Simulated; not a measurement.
Method: DFT PBE, scalar-relativistic, plane waves, PAW. All cells share a 420 eV cutoff and Γ-centred k meshes spaced at most about 0.3 Å⁻¹ (about 0.25 or finer for metals, 2π included). No spin polarisation.

Temperature and zero-point effects are left out.

Two forms of Ta₅AlN₆ were relaxed alike.

A.

```xyz
12
Lattice="5.3327 0.0000 0.0000 -2.6663 4.6182 0.0000 0.0000 0.0000 5.7737" Properties=species:S:1:pos:R:3 pbc="T T T"
Ta    0.0000    0.0000    0.0000
Ta    0.0000    3.0788    1.4626
Ta    0.0000    3.0788    4.3111
Ta    2.6663    1.5394    1.4626
Ta    2.6663    1.5394    4.3111
Al    0.0000    0.0000    2.8869
N     2.6663    0.0000    0.0000
N     2.6663    0.0000    2.8869
N     1.3332    2.3091    0.0000
N     1.3332    2.3091    2.8869
N    -1.3332    2.3091    0.0000
N    -1.3332    2.3091    2.8869
```

B.

```xyz
12
Lattice="3.0888 0.0000 0.0000 0.0000 3.0888 0.0000 0.0000 0.0000 13.2199" Properties=species:S:1:pos:R:3 pbc="T T T"
Ta    0.0000    0.0000    8.8648
Ta    0.0000    0.0000    4.3551
Ta    1.5444    1.5444    2.3555
Ta    0.0000    0.0000    0.0000
Ta    1.5444    1.5444   10.8643
Al    1.5444    1.5444    6.6099
N     0.0000    0.0000   11.0798
N     1.5444    1.5444    8.5723
N     0.0000    0.0000    6.6099
N     1.5444    1.5444    4.6475
N     0.0000    0.0000    2.1400
N     1.5444    1.5444    0.0000
```

Task: Which is lower in energy, and by how much?

Result: B is lower, by 204 meV/atom. A has space group P6/mmm (No. 191), 11.8 Å³/atom and no gap on its mesh; B has Ta and Al ordered on rock salt sites, space group P4/mmm (No. 123), 10.5 Å³/atom and no gap. Counting N atoms around Al and Ta (those within 1.25 times the shortest such distance or 1.15 times the sum of covalent radii, 1.27 where that leaves under three; a plus sign parts nearer from farther groups; the shortest distance is added where it exceeds 1.18 times the sum of covalent radii), A has Ta 6, Al 6 from 2.7 Å and B has Ta 6, Al 2+4. The denser one is the lower, and pressure would at first widen the difference. In A, Ta on a site of symmetry 6/mmm is surrounded by 6 N at 2.67 Å and 2 Al at 2.89 Å; around Al lie 6 N at 2.67 Å and 2 Ta at 2.89 Å; N on its first site has 4 Ta at 2.12 Å, 4 N at 2.67 Å and 2 Ta at 2.67 Å; 2 more sites not described. In B, Ta on a site of symmetry 4mm is surrounded by 6 N at 2.20–2.25 Å, 8 Ta at 2.96–3.09 Å and 4 Al at 3.14 Å; around Al lie 2 N at 1.96 Å, 4 N at 2.18 Å, 4 Al at 3.09 Å and 8 Ta at 3.14 Å; around N on a site of symmetry 4mm lie 6 Ta at 2.14–2.22 Å; 5 more sites not described. Both come from invented guesses.

These runs have no spin–orbit coupling, which can matter for Ta. Cells relaxed within their symmetry can be saddle points.
